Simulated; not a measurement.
Level: PBEsol, no spin polarisation; 420 eV; 4×4×4 Γ-centred mesh; methfessel-paxton occupations (width 0.067 eV); the program, fixed geometry.

Computed maps in the lattice plane spanned by a (left to right, 4.91 Å, 15 points from zero) and b (bottom to top, 4.95 Å, 15 points from zero), 60° apart, at height 0.259 along c. The fields are smooth PAW ones with compensation charges, not the true ones near nuclei.

Valence density. Digits on a logarithmic scale: 0 up to 0.03 e/Å³, each further digit a factor of 1.6, 9 from 1.3 e/Å³ up:
```
444432125899985
445665322579975
346898642245654
236999963112332
125999995211111
113699997411222
432469997422355
864235776422578
997422444322589
999631222212479
999842234432369
999853356765347
688753368998545
455542259999854
444331147999975
```

ELF. Ten even steps from '0' (0.01) to '9' (0.83):
```
000110006998982
002665100699983
016999830047762
017988982001220
005984897000000
001898898300000
410289998300366
972016887200589
998200222000599
679810000000399
859940012210069
999950058873016
489850069999301
014420069979820
000000039956960
```

The cell is Li₂HfF₆. Which atoms lie within 0.2 Å of this plane, and where (fractions of a and b)?

F at (0.04, 0.30), F at (0.68, 0.01), F at (0.34, 0.66). The whole cell:
```yaml
crystal:
  lattice:
    - [2.44844, 4.25701, -0.02569]
    - [-2.48515, 4.27820, -0.04181]
    - [0.01504, -0.03639, 4.57104]
  atoms:
    - { symbol: Hf, position: [0.99305, 0.00044, 0.99467] }
    - { symbol: Li, position: [0.32608, 0.37270, 0.49162] }
    - { symbol: Li, position: [0.65770, 0.65346, 0.49246] }
    - { symbol: F, position: [0.03925, 0.30162, 0.25920] }
    - { symbol: F, position: [0.68431, 0.01177, 0.27389] }
    - { symbol: F, position: [0.34387, 0.65603, 0.26253] }
    - { symbol: F, position: [0.67131, 0.31833, 0.75991] }
    - { symbol: F, position: [0.34975, 0.99195, 0.71973] }
    - { symbol: F, position: [0.99486, 0.68635, 0.76303] }
```

Origin: a known structure type with other elements, at an estimated volume, so it need not be a known compound. Caveats: atoms or cell far from equilibrium.

The run behind this (9 atoms in its input) needed 59 s of wall time on one thread (processor not recorded). The program was a development build.
